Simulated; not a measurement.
# Structure search for Al2InSb3

These are results of DFT PBE, scalar-relativistic, plane waves, PAW, not measurements. Settings: cutoff 420 eV, Γ-centred meshes spaced at most about 0.3 Å⁻¹, and about 0.25 Å⁻¹ or finer for metals (2π included), Gaussian smearing. No spin polarisation.

Energies over the elements count from the elements' standard structures at the same level, with no fitted energy shifts.

Temperature and zero-point effects are left out. Only the structures computed here compete, so a lower one can exist. Spin–orbit coupling, which can matter for Sb, is left out. Kohn–Sham gaps at this level usually fall short of measured ones. The missing spin–orbit coupling can work the other way here.

Invented guesses were relaxed alike, and ends that match in structure were merged. ΔE counts from the first row. Coordination counts Sb atoms around Al and In (those within 1.25 times the shortest such distance or 1.15 times the sum of covalent radii, 1.27 where that leaves under three; a plus sign parts nearer from farther groups). The ends were matched against large subsets of the Crystallography Open Database and the Materials Project, so a missing match doesn't prove that a structure is unreported.

| # | reached from | type and space group | atoms | Å³/atom | coordination | ΔE (meV/atom) | gap on mesh (eV) | in databases |
| --- | --- | --- | --- | --- | --- | --- | --- | --- |
| 1 | Al and In ordered on zinc blende sites | I-4m2 (No. 119) | 6 | 32.1 | Al 4, In 4 | 0 | 0.56 | no match |
| 2 | Al and In ordered on zinc blende sites | P3m1 (No. 156) | 6 | 32.1 | Al 4, In 4 | 6 | 0.44 | no match |
| 3 | Al and In ordered on wurtzite sites | P3m1 (No. 156) | 12 | 32.1 | Al 4, In 4 | 15 | 0.42 | no match |
| 4 | Al/In ordered on a cell of InSb | Pmmn (No. 59) | 12 | 25.4 | Al 6, In 6 | 191 | 0.00 | no match |
| 5 | Al/In ordered on a cell of InSb | Pmm2 (No. 25) | 6 | 26.4 | Al 2, In 2+2 | 325 | 0.00 | no match |
| 6 | Al/In ordered on a cell of InSb | Pmm2 (No. 25) | 6 | 27.0 | Al 2, In 2 | 337 | 0.00 | no match |

The lowest: Space group I-4m2 (No. 119), tetragonal, a = 4.491 Å, c = 19.109 Å. Around Al lie 4 Sb at 2.71–2.72 Å; In is surrounded by 4 Sb at 2.84 Å; around Sb on a site of symmetry 2mm lie 2 Al at 2.71 Å and 2 In at 2.84 Å; Sb on a site of symmetry -4m2 has 4 Al at 2.72 Å. Its energy over the elements is −0.148 eV/atom. It lies below the elements, which doesn't yet make it stable against other compounds or structures. An observed structure of this formula, if there is one, may be missing.

```xyz
6
Lattice="-2.2454 2.2454 9.5546 2.2454 -2.2454 9.5546 2.2454 2.2454 -9.5546" Properties=species:S:1:pos:R:3 pbc="T T T"
Al    0.0000    0.0000   12.8017
Al    0.0000    0.0000    6.3075
In    0.0000    0.0000    0.0000
Sb    0.0000    2.2454    1.7371
Sb    2.2454    0.0000    4.7773
Sb    0.0000    2.2454    7.8175
```

The second: Space group P3m1 (No. 156), trigonal, a = 4.493 Å, c = 11.027 Å. Al on its first site has 4 Sb at 2.68–2.73 Å; around Al on its second site lie 4 Sb at 2.70–2.73 Å; In has 4 Sb at 2.81–2.86 Å; Sb on its first site is surrounded by 3 Al at 2.73 Å and 1 In at 2.86 Å; 2 more sites not described. Counting Sb atoms around Al and In, the first and the second both have Al 4, In 4. Cells relaxed within their symmetry can be saddle points. Some candidate types were left out of the draw beforehand, so a known form may be missing.
